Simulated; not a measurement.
## Polymorphs of SmSb

Method: DFT PBE, scalar-relativistic, plane waves, PAW, and for the lanthanide a 4f-in-core norm-conserving potential. All cells share a 690 eV cutoff and Γ-centred k meshes spaced at most about 0.3 Å⁻¹ (about 0.25 or finer for metals, 2π included). No spin polarisation.

Formation energies are uncorrected and refer to the elements' standard structures at the same level.

All energies are static (0 K, no zero-point motion). Larger cells and other orderings weren't all tried, so the list isn't exhaustive. These runs have no spin–orbit coupling, which can matter for Sb.

Invented guesses and database cells were relaxed alike, and ends that match in structure were merged. ΔE counts from the first row. Coordination counts Sb atoms around Sm (those within 1.25 times the shortest such distance or 1.15 times the sum of covalent radii, 1.27 where that leaves under three; a plus sign parts nearer from farther groups). The ends were matched against large subsets of the Crystallography Open Database and the Materials Project, so a missing match doesn't prove that a structure is unreported.

| # | reached from | type and space group | atoms | Å³/atom | coordination | ΔE (meV/atom) | gap on mesh (eV) | in databases |
| --- | --- | --- | --- | --- | --- | --- | --- | --- |
| 1 | a cell as deposited in COD | rock salt, Fm-3m (No. 225) | 2 | 31.3 | Sm 6 | 0 | 0.00 | COD |
| 2 | HfP type (P6_3/mmc) | P6_3/mmc (No. 194) | 8 | 32.0 | Sm 6 | 56 | 0.00 | no match |
| 3 | TiSb type (P6_3/mmc) | nickel arsenide, P6_3/mmc (No. 194) | 4 | 32.4 | Sm 6 | 108 | 0.00 | no match |
| 4 | NdPt type (Cmcm) | Cmcm (No. 63) | 4 | 29.8 | Sm 5+2 | 150 | 0.00 | no match |

The lowest: Space group Fm-3m (No. 225), cubic, a = 6.305 Å. Sm is surrounded by 6 Sb at 3.15 Å; around Sb lie 6 Sm at 3.15 Å. Its energy over the elements is −1.19 eV/atom. It is a structure that the Crystallography Open Database (COD) lists.

```yaml
crystal:
  lattice:
    - [0.00000, 3.15274, 3.15274]
    - [3.15274, 0.00000, 3.15274]
    - [3.15274, 3.15274, 0.00000]
  atoms:
    - { symbol: Sm, position: [0.50000, 0.50000, 0.50000] }
    - { symbol: Sb, position: [0.00000, 0.00000, 0.00000] }
```

The second: Space group P6_3/mmc (No. 194), hexagonal, a = 4.442 Å, c = 14.969 Å. Sm is surrounded by 6 Sb at 3.15–3.20 Å; Sb on a site of symmetry -6m2 is surrounded by 6 Sm at 3.20 Å; Sb on a site of symmetry -3m is surrounded by 6 Sm at 3.15 Å. Counting Sb atoms around Sm, the first and the second both have Sm 6. Cells relaxed within their symmetry can be saddle points. Some structure types and database cells were kept out of the candidates from the start, so a known form may be missing.

The lanthanide is trivalent by construction, without f bands, f moments or other valences. The reference runs of the other elements, and any phases without the lanthanide, used 420 eV, which shifts energies against them by under 10 meV/atom. The lanthanide's reference is the lowest of its hcp, dhcp and fcc cells.
